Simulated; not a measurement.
# HgS: a single-point run

Aim: a sound single-point run of HgS. The structure is shown as the input types it. The cell is built on a prototype (rocksalt) and needn't be the phase found in nature.

Program: an electronic-structure code. Level of theory: density functional or hybrid calculation with the settings of its input, plane waves (as first typed). These are calculated values, not measurements.

6 further runs of the same task are left out: 6 that didn't finish.

### Step 1. Starting point

Symmetry: Fm-3m, No. 225, cubic system. The conventional cell has a = 5.515 Å, b = 5.515 Å, c = 5.515 Å, α = 90.00°, β = 90.00°, γ = 90.00°. Around Hg (site symmetry m-3m) lie 6 S at 2.76 Å. S (site symmetry m-3m) is surrounded by 6 Hg at 2.76 Å.

As a file:

```cif
data_structure
_symmetry_space_group_name_H-M 'P 1'
_symmetry_Int_Tables_number 1
_cell_length_a 3.8994
_cell_length_b 3.8994
_cell_length_c 3.8994
_cell_angle_alpha 60.000
_cell_angle_beta 60.000
_cell_angle_gamma 60.000
_cell_volume 41.93
loop_
_atom_site_label
_atom_site_type_symbol
_atom_site_fract_x
_atom_site_fract_y
_atom_site_fract_z
_atom_site_occupancy
Hg1 Hg 0.00000 0.00000 0.00000 1
S1 S 0.50000 0.50000 0.50000 1
```

### Step 2. Running it

input.yaml reads:

```yaml
crystal:
  lattice:
    - [0.0, 2.7573210929, 2.7573210929]
    - [2.7573210929, 0.0, 2.7573210929]
    - [2.7573210929, 2.7573210929, 0.0]
  atoms:
    - { symbol: Hg, position: [0.0, 0.0, 0.0] }
    - { symbol: S, position: [0.5, 0.5, 0.5] }
kpoints:
  mp_grid: { grid: [6, 6, 6] }
hamiltonian:
  xc: pbe
scf:
  occupations: { method: gaussian, width: 1.5 }
  n_extra_bands: 4
output:
  forces: true
  stress: true
  eigenvalues: true
```

Command:

```console
dft run input.yaml --threads 4 --pin off --max-ram 3686MiB --backend cpu --events-out ev --progress --plain --runs-dir out
```

**Question.** How will this run end, and is anything wrong with its input?

This run ends as converged. That alone doesn't make the input a sound one.

Look at the input: scf.occupations.method is gaussian; scf.occupations.width is 1.5. Occupations are smeared over electronvolts, wider than many features of the bands.

To check: set scf.occupations.method to fermi_dirac and scf.occupations.width to 0.02.

Cost: of two timed runs behind this (inputs of 2 atoms), the shorter needed 0.76 s of wall time and the longer 1.1 s, on 4 threads (processor not recorded). Of these: PBE single point, 0.76 s. The program was a development build.
